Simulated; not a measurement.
Theory: DFT PBE, scalar-relativistic, plane waves, PAW. All cells share a 420 eV cutoff and Γ-centred k meshes spaced about 0.3 Å⁻¹ or finer (0.25 for metals, 2π included). No spin polarisation in the final relaxations.

Temperature and zero-point effects are left out. All come from trial cells, and lower structures may exist.

Question: These unrelaxed guesses for Y3TaF2 are each relaxed within their symmetry. Order them by the energy at which they end, lowest first.
1.

```xyz
6
Lattice="3.9000 0.0000 0.0000 0.0000 3.9000 0.0000 0.0000 0.0000 6.9400" Properties=species:S:1:pos:R:3 pbc="T T T"
Y     1.9500    0.0000    5.6908
Y     0.0000    1.9500    1.2492
Y     1.9500    1.9500    3.4700
Ta    0.0000    0.0000    3.4700
F     0.0000    0.0000    0.0000
F     1.9500    1.9500    0.0000
```

2.

```xyz
6
Lattice="3.6000 0.0000 0.0000 -1.8000 3.1177 0.0000 0.0000 0.0000 9.4000" Properties=species:S:1:pos:R:3 pbc="T T T"
Y     0.0000    0.0000    4.7000
Y     0.0000    2.0785    2.5380
Y     1.8000    1.0392    6.8620
Ta    0.0000    0.0000    0.0000
F     0.0000    2.0785    5.7810
F     1.8000    1.0392    3.6190
```

3.

```xyz
6
Lattice="5.7048 0.0000 0.0000 -2.8524 4.9405 0.0000 0.0000 0.0000 4.3984" Properties=species:S:1:pos:R:3 pbc="T T T"
Y     1.7131    0.0000    0.0000
Y    -0.8565    1.4836    0.0000
Y     1.9959    3.4569    0.0000
Ta    0.0000    0.0000    2.1992
F     0.0000    3.2937    0.0000
F     2.8524    1.6468    0.0000
```

4.

```xyz
12
Lattice="3.6000 0.0000 0.0000 -1.8000 3.1177 0.0000 0.0000 0.0000 18.8000" Properties=species:S:1:pos:R:3 pbc="T T T"
Y    -0.0001    2.0784   10.8100
Y     0.0000    0.0000   15.1528
Y     1.8000    1.0392   13.0096
Y     1.8001    1.0393    7.9900
Y     0.0000    0.0000    3.6472
Y     0.0000    2.0785    5.7904
Ta    0.0000    2.0785    1.1468
Ta    1.8000    1.0392   17.6532
F     0.0000    0.0000   11.9004
F    -0.0001    2.0784   14.1000
F     0.0000    0.0000    6.8996
F     1.8001    1.0393    4.7000
```

Answer: 3 (ends in P-62m, 0 meV/atom), 4 (ends in P-3m1, 65 meV/atom), 2 (ends in P-3m1, 87 meV/atom), 1 (ends in P-4m2, 136 meV/atom).

Spin–orbit coupling, which can matter for Ta, is left out. A magnetic state wasn't ruled out in cells without spin, among them P-3m1 at 19.8 Å³/atom, P-4m2. Cells relaxed within their symmetry can be saddle points. Some structure types and database cells were kept out of the candidates from the start, so a known form may be missing.

Timing: 8 of the runs behind this (PBE cell relaxation; inputs of 6 to 12 atoms) needed 40 s to 6.6 min of wall time each (median 84 s), on one thread of Intel Xeon Platinum 8375C (Ice Lake). Launch command: `dft run input.yaml --threads 1 --pin off --max-ram 2560MiB --backend cpu --events-out ev --progress --plain --runs-dir out`. The hosts were shared, and the program was a development build.
